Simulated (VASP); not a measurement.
Here is a VASP 6.6.1 calculation.

Contents of INCAR:

```
ALGO = Fast
EDIFF = 1E-6
ENCUT = 520
GGA = CA
ISIF = 2
ISMEAR = 0
LASPH = True
LCHARG = False
LREAL = False
LWAVE = False
NBANDS = 14
NELM = 100
PREC = Accurate
SIGMA = 0.03
```

KPOINTS

```
k-points
0
Gamma
  1 1 1
```

The input POSCAR:

```
Cl
1.0
   12.0000000000      0.0000000000      0.0000000000
    0.0000000000     12.0000000000      0.0000000000
    0.0000000000      0.0000000000     12.0000000000
Cl
2
Direct
    0.5000000000      0.5000000000      0.4175089863
    0.5000000000      0.5000000000      0.5824910137
```

Potentials or basis: VASP PAW LDA potentials, release 64 (Cl).

Launch:

```bash
$ cat potpaw_LDA.64/Cl/POTCAR > POTCAR
$ mpirun -np 1 vasp_gam > vasp.out
```

Problem. Estimate the largest force.

Solution. 0.171 eV/Å.

Problem. Estimate the gap between the frontier levels.

Solution. 3.03 eV.

Forces in eV/Å, atoms in the order of the input:
```
Cl   0.000  0.000  0.171
Cl   0.000  0.000 -0.171
```

A hybrid or GW would open this gap; LDA tends to underestimate it.

Run time: the LDA single point behind this (2 atoms in its input) needed 28 s (wall time) on one MPI rank of Intel Xeon 6975P-C (Granite Rapids). The host was shared with other jobs, which can slow a run.
